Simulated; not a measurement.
Level of theory: DFT PBE, scalar-relativistic, plane waves, PAW. Settings: cutoff 420 eV, Γ-centred meshes spaced at most about 0.3 Å⁻¹, and about 0.25 Å⁻¹ or finer for metals (2π included), Gaussian smearing. No spin polarisation.

Each guess is relaxed in cell and atoms at zero pressure, on a coarse mesh first where it starts far from rest and then on a converged one. The steps can't lower the symmetry of the start, but it can rise. Energies are static (0 K, no zero-point motion).

Two unrelaxed guesses for HfTa3N2:

A.

```cif
data_structure
_symmetry_space_group_name_H-M 'P6/mmm'
_symmetry_Int_Tables_number 191
_cell_length_a 3.8495
_cell_length_b 3.8495
_cell_length_c 8.1225
_cell_angle_alpha 90.000
_cell_angle_beta 90.000
_cell_angle_gamma 120.000
_cell_volume 104.24
loop_
_atom_site_label
_atom_site_type_symbol
_atom_site_symmetry_multiplicity
_atom_site_Wyckoff_symbol
_atom_site_fract_x
_atom_site_fract_y
_atom_site_fract_z
_atom_site_occupancy
Hf1 Hf 1 b 0.00000 0.00000 0.50000 1
Ta1 Ta 2 e 0.00000 0.00000 0.77343 1
Ta2 Ta 1 a 0.00000 0.00000 0.00000 1
N1 N 2 d 0.33333 0.66667 0.50000 1
```

B.

```cif
data_structure
_symmetry_space_group_name_H-M 'R-3m:H'
_symmetry_Int_Tables_number 166
_cell_length_a 5.0120
_cell_length_b 5.0120
_cell_length_c 12.1582
_cell_angle_alpha 90.000
_cell_angle_beta 90.000
_cell_angle_gamma 120.000
_cell_volume 264.50
loop_
_atom_site_label
_atom_site_type_symbol
_atom_site_symmetry_multiplicity
_atom_site_Wyckoff_symbol
_atom_site_fract_x
_atom_site_fract_y
_atom_site_fract_z
_atom_site_occupancy
Hf1 Hf 3 a 0.00000 0.00000 0.00000 1
Ta1 Ta 9 d 0.83333 0.16667 0.16667 1
N1 N 6 c 0.33333 0.66667 0.28926 1
```

Question: Do they relax into the same structure? If not, which is lower?

Answer: No. B ends lower, by 0.40 eV/atom. A: P6/mmm at 17.4 Å³/atom → P6/mmm at 20.6 Å³/atom; B: R-3m at 14.7 Å³/atom → R-3m at 20.4 Å³/atom. Counting N atoms around Hf and Ta (those within 1.25 times the shortest such distance or 1.15 times the sum of covalent radii; a plus sign parts nearer from farther groups; the shortest distance is added where it is long for a bond; a slash parts the counts of unlike sites), the end of A has Hf 6, Ta 6 from 3.8 Å/12+12 from 6.0 Å and the end of B has Hf 6+6 from 3.6 Å, Ta 4. The end of B holds N–N pairs (shortest 1.31 Å); in the end of A the shortest N–N distance is 2.06 Å. End of A. Conventional cell: a = 3.569 Å, c = 11.232 Å. Hf is surrounded by 6 N at 2.06 Å, 2 Ta at 3.20 Å and 6 Hf at 3.57 Å; around Ta on a site of symmetry 6mm lie 1 Ta at 2.42 Å, 1 Hf at 3.20 Å and 6 Ta at 3.57 Å; N is surrounded by 3 Hf at 2.06 Å and 3 N at 2.06 Å; 1 more site not described. End of B. Conventional cell: a = 5.260 Å, c = 15.311 Å. Hf has 6 Ta at 2.97 Å and 6 N at 3.58 Å; around Ta lie 4 Ta at 2.63 Å, 4 N at 2.71 Å and 2 Hf at 2.97 Å; around N lie 1 N at 1.31 Å, 6 Ta at 2.71 Å and 3 Hf at 3.58 Å.

Ends held by symmetry can be saddle points. Neither end is the lowest form computed: that has space group P6/mmm (No. 191) and lies 1.88 eV/atom below the better end. Even the lowest of the cells shown lies +1.48 eV/atom against the elements. Spin–orbit coupling, which can matter for Hf and Ta, is left out. A magnetic state wasn't ruled out in cells without spin, among them R-3m, P6/mmm. Some candidate types were left out of the draw beforehand, so a known form may be missing.
